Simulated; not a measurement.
## SiB5: from a guess to a relaxed structure

Theory: DFT PBE, scalar-relativistic, plane waves, PAW. Cutoff 420 eV, Gaussian smearing, Γ-centred meshes. Cell and atoms relax first on a coarse mesh, the cell is then made exact in the group found at 0.06 to 0.08 Å, and last on a converged mesh; the steps can't lower the symmetry of their start. No spin polarisation.

This trial cell of SiB5 was written down by chemical analogy (C2/m, No. 12). Its size is a guess.

```xyz
12
Lattice="4.5035 -2.6000 0.0000 4.5035 2.6000 0.0000 -3.0020 0.0000 4.3679" Properties=species:S:1:pos:R:3 pbc="T T T"
Si    4.2351    0.0000    4.0495
Si    1.7699    0.0000    0.3184
B    -1.9329    0.0000    2.9422
B     7.9380    0.0000    1.4257
B     5.0386   -1.6744    1.4257
B     0.9664    1.6744    2.9422
B     0.9664   -1.6744    2.9422
B     5.0386    1.6744    1.4257
B     2.3869   -1.0670    4.0495
B     2.3869    1.0670    4.0495
B     3.6181   -1.0670    0.3184
B     3.6181    1.0670    0.3184
```

Formation energies are uncorrected and refer to the elements' standard structures at the same level.

Task: What does it relax into?

Result: The symmetry stays C2/m (No. 12). The volume per atom grows by 5.7 %, from 8.5 to 9.0 Å³. The shortest distance goes from 1.75 Å (B–B) to 1.69 Å (B–B). Conventional cell: a = 8.639 Å, b = 5.974 Å, c = 5.160 Å, β = 125.7°. Si has 7 B at 2.09–2.18 Å; around B on a site of symmetry m lie 5 B at 1.69–1.80 Å and 1 Si at 2.17 Å; around B on a site of symmetry 1 lie 5 B at 1.72–1.93 Å and 1 Si at 2.18 Å; B on a second site of symmetry 1 is surrounded by 4 B at 1.70–1.84 Å and 2 Si at 2.09–2.11 Å.

```cif
data_structure
_symmetry_space_group_name_H-M 'P 1'
_symmetry_Int_Tables_number 1
_cell_length_a 5.2519
_cell_length_b 5.2519
_cell_length_c 5.1600
_cell_angle_alpha 118.679
_cell_angle_beta 118.679
_cell_angle_gamma 69.328
_cell_volume 108.15
loop_
_atom_site_label
_atom_site_type_symbol
_atom_site_fract_x
_atom_site_fract_y
_atom_site_fract_z
_atom_site_occupancy
Si1 Si 0.71358 0.71358 0.89684 1
Si2 Si 0.28642 0.28642 0.10316 1
B1 B 0.00097 0.00097 0.66460 1
B2 B 0.99903 0.99903 0.33540 1
B3 B 0.01437 0.33705 0.34272 1
B4 B 0.98563 0.66295 0.65728 1
B5 B 0.66295 0.98563 0.65728 1
B6 B 0.33705 0.01437 0.34272 1
B7 B 0.82774 0.30119 0.92361 1
B8 B 0.30119 0.82774 0.92361 1
B9 B 0.69881 0.17226 0.07639 1
B10 B 0.17226 0.69881 0.07639 1
```

Task: How does it come out in energy, and is it a metal?

Result: The formation energy is +0.12 eV/atom. The gap on the 8×8×8 mesh of the 12-atom cell is 0 eV (a metal).

The separate elements lie lower, so it is unstable against them.

The last run used Gaussian smearing of 0.10 eV. A later test with randomly moved atoms came back to the same energy, though modes that don't fit the test's cell weren't probed.

Cost: of two of the runs behind this (PBE cell relaxation; inputs of 12 atoms), the shorter needed 86 s of wall time and the longer 3.6 min, on one thread of AMD EPYC 7R43 (Zen 3). Launch command: `dft run input.yaml --threads 1 --pin off --max-ram 2560MiB --backend cpu --events-out ev --progress --plain --runs-dir out`. The hosts were shared, so the times are rough. The program was a development build.
